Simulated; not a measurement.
# ScAlN2 (ordering on rocksalt) under strain

An ordered 4-atom cell of ScAlN2 on the rocksalt lattice (R-3m), relaxed with r2SCAN in a plane-wave code. It is trigonal, R-3m (No. 166); a = 3.037 Å, c = 14.746 Å in the conventional setting, 9.82 Å³ an atom. Sc is surrounded by 6 N at 2.20 Å; Al is surrounded by 6 N at 2.09 Å; N is surrounded by 3 Al at 2.09 Å and 3 Sc at 2.20 Å.

The axes x, y and z are those of this cell:
```
CELL_PARAMETERS angstrom
1.51847 0.87669 4.91539
-1.51847 0.87669 4.91539
0.00000 -1.75337 4.91539
ATOMIC_POSITIONS crystal
Sc 0.00000 0.00000 0.00000
Al 0.50000 0.50000 0.50000
N 0.24331 0.24331 0.24331
N 0.75669 0.75669 0.75669
```

Unstrained: PBE gives an indirect gap of 0.760 eV, from Γ to F; the least direct gap is 2.557 eV at k = (0.531, 0, 0.469). The r2SCAN gap is indirect, 1.178 eV (Γ to F), below the direct gap of 3.022 eV at k = (0.531, 0, 0.469). HSE06 gives an indirect gap of 1.903 eV, from Γ to F; the least direct gap is 3.881 eV at k = (0.531, 0, 0.469). Meshes: PBE 10×10×10, r2SCAN 10×10×10, HSE06 6×6×6. Strains are changes of length per length. After each strain the atoms were relaxed again with r2SCAN within the symmetry that the strain leaves, so tilts or polar shifts that break it weren't tested; points keep the names that they have in the unstrained zone. The calculation is spin-unpolarised, and the structure need not be a phase that has been made.

Changes of the least gap in eV (an overlap counts as a negative gap):
```json
{"strain": "uniaxial -4.71 % along x", "volume change (%)": "-4.7", "space group": "C2/m", "PBE": "-0.160", "r2SCAN": "-0.164", "HSE06": "-0.173", "energy rise, r2SCAN (meV/atom)": "36.7"}
{"strain": "uniaxial +4.41 % along z", "volume change (%)": "+4.4", "space group": "R-3m", "PBE": "+0.102", "r2SCAN": "+0.082", "HSE06": "+0.086", "energy rise, r2SCAN (meV/atom)": "31.0"}
```

Uniaxial -4.71 % along x, other directions held. HSE06: the gap goes from 1.903 to 1.730 eV (-0.173 eV); with r2SCAN the top three valence levels at Γ, grouped 1+2 from the top over 342 meV, become 1+1+1 over 377 meV. Stress change with r2SCAN, compression positive: xx +26.79, yy +6.74, zz +5.17, yz -2.09 GPa.

Uniaxial +4.41 % along z, other directions held. HSE06: the gap goes from 1.903 to 1.989 eV (+0.086 eV); with r2SCAN the top three valence levels at Γ, grouped 1+2 from the top over 342 meV, become 2+1 over 87 meV. Stress change with r2SCAN, compression positive: xx -2.93, yy -2.93, zz -22.54 GPa.

Where an edge lies off the special points, it is a point of the mesh or the k point where a search put PBE's edge or least direct gap, reused for the other functionals, whose own edges may lie a little apart.

Coordinates of k points refer to the reciprocal vectors of the primitive cell of the runs.

The splittings at Γ are without spin-orbit coupling, which regroups them where it is of like size.

Wall time of the runs with 4 atoms in the input: PBE band structure, 2.6 s on 2 threads; PBE single point (2 runs), 2.4 to 4.9 s each on 4 threads; r2SCAN single point (3 runs), 5.5 to 11 s each on 2 to 4 threads; PBE relaxation, 10 s on 2 threads; r2SCAN relaxation, 19 s on 2 threads; HSE06 single point (3 runs), 88 s to 2 min each on 2 to 4 threads. They ran on Arm Neoverse N1 or Arm Neoverse V2. Launch command of the longest: `dft run input.yaml --threads 4 --pin off --max-ram 3686MiB --backend cpu --events-out ev --progress --plain --runs-dir out`. This isn't a like-for-like benchmark. The hosts were shared, so the times are rough. The program was a development build.
